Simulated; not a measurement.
The calculation used an electronic-structure code, DFT PBE, scalar-relativistic, plane waves, PAW, and for the lanthanide a 4f-in-core norm-conserving potential. All cells share a 770 eV cutoff and Γ-centred k meshes spaced at most about 0.3 Å⁻¹ (about 0.25 or finer for metals, 2π included). No spin polarisation in the final relaxations.

These are static total energies at zero pressure. All come from trial cells, and lower structures may exist.

Problem. Order these relaxed structures of Er₂O by energy, lowest first, with the energy over the lowest of them.
A.

```
CELL_PARAMETERS angstrom
3.65762 0.00000 0.00000
0.00000 3.65762 0.00000
0.00000 0.00000 11.74780
ATOMIC_POSITIONS crystal
Er 0.00000 0.50000 0.85009
Er 0.50000 0.00000 0.35009
Er 0.50000 0.00000 0.64991
Er 0.00000 0.50000 0.14991
O 0.00000 0.00000 0.75000
O 0.00000 0.00000 0.25000
```

B.

```
CELL_PARAMETERS angstrom
4.22117 0.00000 0.00000
0.00000 4.22117 0.00000
0.00000 0.00000 3.00336
ATOMIC_POSITIONS crystal
Er 0.50000 0.00000 0.00000
Er 0.00000 0.50000 0.00000
O 0.50000 0.50000 0.50000
```

C.

```
CELL_PARAMETERS angstrom
3.47199 0.00000 0.00000
-1.73599 3.00683 0.00000
0.00000 0.00000 5.62215
ATOMIC_POSITIONS crystal
Er 0.33333 0.66667 0.23780
Er 0.66667 0.33333 0.76220
O 0.00000 0.00000 0.00000
```

D.

```
CELL_PARAMETERS angstrom
-1.54913 1.54913 5.74834
1.54913 -1.54913 5.74834
1.54913 1.54913 -5.74834
ATOMIC_POSITIONS crystal
Er 0.36809 0.36809 0.00000
Er 0.63191 0.63191 0.00000
O 0.00000 0.00000 0.00000
```

Solution. C (0 meV/atom), A (61 meV/atom), D (612 meV/atom), B (807 meV/atom). Forms: C anti-cadmium iodide type, P-3m1; A P4_2/mmc; D I4/mmm; B P4/mmm. Counting O atoms around Er (those within 1.25 times the shortest such distance or 1.15 times the sum of covalent radii, 1.27 where that leaves under three): C has Er 3; A has Er 2; D has Er 4; B has Er 4.

With atoms moved at random, P-3m1 came back. Other cells relaxed within their symmetry can be saddle points. Some structure types and database cells were kept out of the candidates from the start, so a known form may be missing.

The lanthanide is trivalent by construction, without f bands, f moments or other valences.

Timing: 4 of the runs behind this (PBE cell relaxation; inputs of 3 to 6 atoms) took 2.1 to 9.7 min of wall time each, on one thread of Intel Xeon at 2.7 GHz. Launch command: `dft run input.yaml --threads 1 --pin off --max-ram 2560MiB --backend cpu --events-out ev --progress --plain --runs-dir out`. The hosts were shared, so the times are rough. The program was a development build.
